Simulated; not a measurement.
These are results of an electronic-structure code, DFT PBE, scalar-relativistic, plane waves, PAW, not measurements. All cells share a 420 eV cutoff and Γ-centred k meshes spaced at most about 0.3 Å⁻¹ (about 0.25 or finer for metals, 2π included). Spin is collinear in cells that carry moments; the others ran without spin or lost their moments.

These are static total energies at zero pressure.

Question: Order these relaxed structures of TiSb2N3 by energy, lowest first, with the energy over the lowest of them.
A.
(no moments)
Space group Pmm2 (No. 25). a = 4.073 Å, b = 7.826 Å, c = 3.103 Å, α = 90.00°, β = 90.00°, γ = 90.00°
| atom | site | symmetry | x | y | z |
| --- | --- | --- | --- | --- | --- |
| Ti | 1d | mm2 | 0.5000 | 0.5000 | 0.8190 |
| Sb | 2g | m.. | 0.0000 | 0.7886 | 0.3069 |
| N | 2h | m.. | 0.5000 | 0.3259 | 0.3649 |
| N | 1a | mm2 | 0.0000 | 0.0000 | 0.7645 |

B.
(parallel moments up to 0.5 μB)
Space group P-4m2 (No. 115). a = 3.108 Å, b = 3.108 Å, c = 9.323 Å, α = 90.00°, β = 90.00°, γ = 90.00°
| atom | site | symmetry | x | y | z |
| --- | --- | --- | --- | --- | --- |
| Ti | 1b | -4m2 | 0.5000 | 0.5000 | 0.0000 |
| Sb | 2g | 2mm. | 0.5000 | 0.0000 | 0.6506 |
| N | 2g | 2mm. | 0.5000 | 0.0000 | 0.4144 |
| N | 1a | -4m2 | 0.0000 | 0.0000 | 0.0000 |

C.
(no moments)
Space group Pmm2 (No. 25). a = 3.470 Å, b = 3.488 Å, c = 7.948 Å, α = 90.00°, β = 90.00°, γ = 90.00°
| atom | site | symmetry | x | y | z |
| --- | --- | --- | --- | --- | --- |
| Ti | 1d | mm2 | 0.5000 | 0.5000 | 0.7129 |
| Sb | 1c | mm2 | 0.5000 | 0.0000 | 0.0599 |
| Sb | 1a | mm2 | 0.0000 | 0.0000 | 0.4324 |
| N | 1b | mm2 | 0.0000 | 0.5000 | 0.9970 |
| N | 1b | mm2 | 0.0000 | 0.5000 | 0.8248 |
| N | 1d | mm2 | 0.5000 | 0.5000 | 0.4730 |

D.
(no moments)
Space group Cmmm (No. 65). a = 4.173 Å, b = 15.344 Å, c = 2.988 Å, α = 90.00°, β = 90.00°, γ = 90.00°
| atom | site | symmetry | x | y | z |
| --- | --- | --- | --- | --- | --- |
| Ti | 2d | mmm | 0.0000 | 0.0000 | 0.5000 |
| Sb | 4i | m2m | 0.0000 | 0.3609 | 0.0000 |
| N | 4i | m2m | 0.0000 | 0.0953 | 0.0000 |
| N | 2b | mmm | 0.5000 | 0.0000 | 0.0000 |

Answer: D (0 meV/atom), B (76 meV/atom), A (97 meV/atom), C (121 meV/atom). Counting N atoms around Sb and Ti (those within 1.25 times the shortest such distance or 1.15 times the sum of covalent radii; a plus sign parts nearer from farther groups; the shortest distance is added where it exceeds 1.18 times the sum of covalent radii; a slash parts the counts of unlike sites): D has Ti 4+4, Sb 3; B has Ti 4, Sb 5; A has Ti 2+2, Sb 4; C has Ti 3, Sb 4 from 2.5 Å/4+4 from 2.5 Å. D holds Sb–Sb chains (shortest 2.99 Å); C holds N–N pairs (shortest 1.37 Å) (bonds between like non-metal atoms; other contacts aren't counted). All come from invented guesses. The lowest form computed isn't among them: it has space group R-3m (No. 166), 14.4 Å³/atom and lies 7 meV/atom below the best shown. Even the lowest of the cells shown lies +0.22 eV/atom against the elements.

For metals, differences of a few meV/atom aren't resolved. Weakly bound directions are ill-defined at this level, which has no dispersion term (Cmmm), and this can change margins and order among such cells. These runs have no spin–orbit coupling, which can matter for Sb. A magnetic state wasn't ruled out in cells without spin, among them Cmmm, Pmm2 at 16.5 Å³/atom, Pmm2 at 16.0 Å³/atom. The magnetic state reached may not be the lowest. Cells relaxed within their symmetry can be saddle points. Some candidate types were left out of the draw beforehand, so a known form may be missing.
